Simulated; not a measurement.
MgSe built on the wurtzite prototype was relaxed with r2SCAN, strained in 2 ways (changes of length per length), its atoms relaxed again with r2SCAN, and run with PBE. These are computed values for a spin-unpolarised cell that may be hypothetical; none is a measurement.

Uniaxial -2.05 % along x, other directions held. Input:
```yaml
crystal:
  lattice:
    - [4.1362391564, 0.0, 0.0]
    - [-2.0681195782, 3.6570578719, 0.0]
    - [0.0, 0.0, 6.8121620907]
  atoms:
    - { symbol: Mg, position: [0.3333674703, 0.6667349406, -0.0008331787] }
    - { symbol: Mg, position: [0.6666325297, 0.3332650594, 0.4991668213] }
    - { symbol: Se, position: [0.3362242436, 0.6724484872, 0.3758331787] }
    - { symbol: Se, position: [0.6637757564, 0.3275515128, 0.8758331787] }
kpoints:
  mp_grid: { grid: [12, 12, 4] }
  band_path:
    path:
      - [0.0, 0.0, 0.0]
      - [0.5, 0.0, 0.0]
      - [0.3333333333, 0.3333333333, 0.0]
      - [0.0, 0.0, 0.5]
      - [0.5, 0.0, 0.5]
      - [0.3333333333, 0.3333333333, 0.5]
    npoints: 1
hamiltonian:
  xc: pbe
scf:
  occupations: { method: fermi_dirac, width: 0.02 }
  n_extra_bands: 5
output:
  forces: true
  stress: true
  eigenvalues: true
```

Main results, then levels in eV from the Fermi energy at the points of the path (names of the unstrained zone, bands numbered from 0):
```
Crystal: 4 atoms, lattice volume = 103.044 Å³
Basis set: ecut = 420 eV, 1985 PW (Γ)
Symmetry: 4 space group operations
Space group: Cmc21 (ITA 36)
k-points: 129 of 576 (time reversal used)
Free energy (F): -14790.771568 eV
Fermi energy:    5.801528 eV
--- Forces (eV/Å), atoms counted from 1 ---
  atom   1  Mg      0.00000      0.00009    -0.00087
  atom   2  Mg      0.00000    -0.00009    -0.00087
  atom   3  Se      0.00000      0.00338      0.00082
  atom   4  Se      0.00000    -0.00338      0.00082
--- Stress (GPa, compression-positive) ---
        2.670980       0.000000       0.000000
        0.000000       2.036919       0.000000
        0.000000       0.000000       1.864161
  P = ⅓ Tr σ = 2.1907 GPa (21.907 kbar)
```
```tsv
point	band_22	band_23	band_24	band_25	band_26	band_27	band_28
Γ	-1.793	-1.472	-1.421	-1.384	1.365	2.656	5.412
M	-3.343	-2.636	-2.350	-1.859	2.792	3.262	3.759
K	-3.806	-2.792	-2.787	-2.784	2.963	5.445	5.605
A	-1.709	-1.709	-1.596	-1.596	2.902	2.902	5.585
L	-2.294	-2.294	-2.261	-2.261	2.681	2.681	4.213
H	-3.397	-3.397	-1.978	-1.978	3.664	3.664	4.598
```

The PBE gap is direct at Γ: 2.75 eV. The mean pressure at these positions is +2.19 GPa, compression counted positive.

Isotropic +5.62 % on every length. These blocks change:
```yaml
crystal:
  lattice:
    - [4.4601284298, 0.0, 0.0]
    - [-2.2300642149, 3.8625845244, 0.0]
    - [0.0, 0.0, 7.1950056002]
  atoms:
    - { symbol: Mg, position: [0.3333333333, 0.6666666667, -0.0016493318] }
    - { symbol: Mg, position: [0.6666666667, 0.3333333333, 0.4983506682] }
    - { symbol: Se, position: [0.3333333333, 0.6666666667, 0.3766493318] }
    - { symbol: Se, position: [0.6666666667, 0.3333333333, 0.8766493318] }
```

```
Crystal: 4 atoms, lattice volume = 123.953 Å³
Basis set: ecut = 420 eV, 2431 PW (Γ)
Symmetry: 12 space group operations
Space group: P63mc (ITA 186)
k-points: 57 of 576 (time reversal used)
Free energy (F): -14790.536389 eV
Fermi energy:    3.821599 eV
--- Forces (eV/Å), atoms counted from 1 ---
  atom   1  Mg      0.00000      0.00000    -0.00054
  atom   2  Mg      0.00000      0.00000    -0.00054
  atom   3  Se      0.00000      0.00000      0.00052
  atom   4  Se      0.00000      0.00000      0.00052
--- Stress (GPa, compression-positive) ---
       -4.764751       0.000000       0.000000
        0.000000      -4.764751       0.000000
        0.000000       0.000000      -4.642998
  P = ⅓ Tr σ = -4.7242 GPa (-47.242 kbar)
```
```tsv
point	band_22	band_23	band_24	band_25	band_26	band_27	band_28
Γ	-1.426	-1.062	-1.062	-1.013	0.987	2.431	5.447
M	-2.572	-1.995	-1.761	-1.370	3.065	3.233	3.918
K	-2.932	-2.106	-2.106	-2.076	3.517	4.853	4.853
A	-1.251	-1.251	-1.251	-1.251	2.494	2.494	5.376
L	-1.710	-1.710	-1.694	-1.694	2.837	2.837	4.314
H	-2.558	-2.558	-1.478	-1.478	3.642	3.642	4.807
```

The PBE gap is direct at Γ: 2.00 eV. At this geometry PBE finds -4.72 GPa, compression counted positive: its own equilibrium volume is smaller.

Spin-orbit coupling is left out.

Run times: of two timed runs behind this (PBE single point; inputs of 4 atoms), the shorter needed 6.8 s of wall time and the longer 12 s, on 4 threads (processor not recorded). The program was a development build.
